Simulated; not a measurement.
Method: DFT PBE, scalar-relativistic, plane waves, PAW. Cutoff 420 eV, Γ-centred meshes of about 0.25 Å⁻¹ or finer for metals and 0.3 Å⁻¹ for insulators (2π included), Gaussian smearing. No spin polarisation.

All energies are static (0 K, no zero-point motion).

Two forms of Ba2In2SbH3 were relaxed alike.

1. Space group R-3m (No. 166), trigonal, a = 5.162 Å, c = 33.414 Å. Around Ba lie 3 Sb at 3.47 Å and 3 In at 3.93 Å; around In lie 3 H at 1.93 Å, 3 In at 3.87 Å and 3 Ba at 3.93 Å; Sb is surrounded by 6 Ba at 3.47 Å; H is surrounded by 2 In at 1.93 Å.

2. Space group P3m1 (No. 156), trigonal, a = 6.137 Å, c = 7.296 Å. Around Ba on its first site lie 3 H at 2.63 Å, 1 In at 3.54 Å, 3 Sb at 3.58 Å, 1 In at 3.76 Å and 3 In at 3.99 Å; Ba on its second site has 3 H at 2.42 Å, 1 Sb at 3.49 Å, 3 In at 3.55 Å, 1 Sb at 3.81 Å and 3 In at 4.13 Å; In on its first site has 3 Sb at 3.80 Å, 6 Ba at 3.99–4.13 Å and 3 In at 4.03 Å; Sb has 3 H at 3.46 Å, 4 Ba at 3.49–3.58 Å, 3 In at 3.80 Å and 1 Ba at 3.81 Å; H is surrounded by 1 In at 1.90 Å, 2 H at 2.40 Å, 1 Ba at 2.42 Å, 1 Ba at 2.63 Å and 1 Sb at 3.46 Å; 1 more site not described.

Question: Which is lower in energy, and by how much?

Answer: Cell 2 is lower, by 7 meV/atom. Cell 1 has space group R-3m (No. 166), 32.1 Å³/atom and a gap of 1.00 eV on its mesh; cell 2 has space group P3m1 (No. 156), 29.8 Å³/atom and a gap of 0.23 eV. Counting H or Sb atoms around Ba and In (for each partner element, those within 1.25 times its shortest distance or 1.15 times the sum of covalent radii, where it is the nearest in units of that sum or under 1.3; a slash parts the counts of unlike sites), cell 1 has Ba 3, In 3 and cell 2 has Ba 5/6, In 3. The denser one is the lower, and pressure would at first widen the difference. Both come from trial cells of a structure search, whose lowest cell (R-3m, 25.6 Å³/atom) lies 126 meV/atom below the lower of the two.

These runs have no spin–orbit coupling, which can matter for Sb. Kohn–Sham gaps at this level usually fall short of measured ones. The missing spin–orbit coupling can work the other way here. With hydrogen, zero-point motion can shift such differences by 10 meV/atom or more. Small gaps are read on the mesh alone, and bands can cross between its points. Cells relaxed within their symmetry can be saddle points. Some structure types and database cells were kept out of the candidates from the start, so a known form may be missing.

Run times: 3 of the runs behind this (PBE cell relaxation; inputs of 8 atoms) took 49 s to 9.2 min of wall time each, on one thread of Arm Neoverse V1. Launch command: `dft run input.yaml --threads 1 --pin off --max-ram 2560MiB --backend cpu --events-out ev --progress --plain --runs-dir out`. The hosts were shared, so the times are rough. The program was a development build.
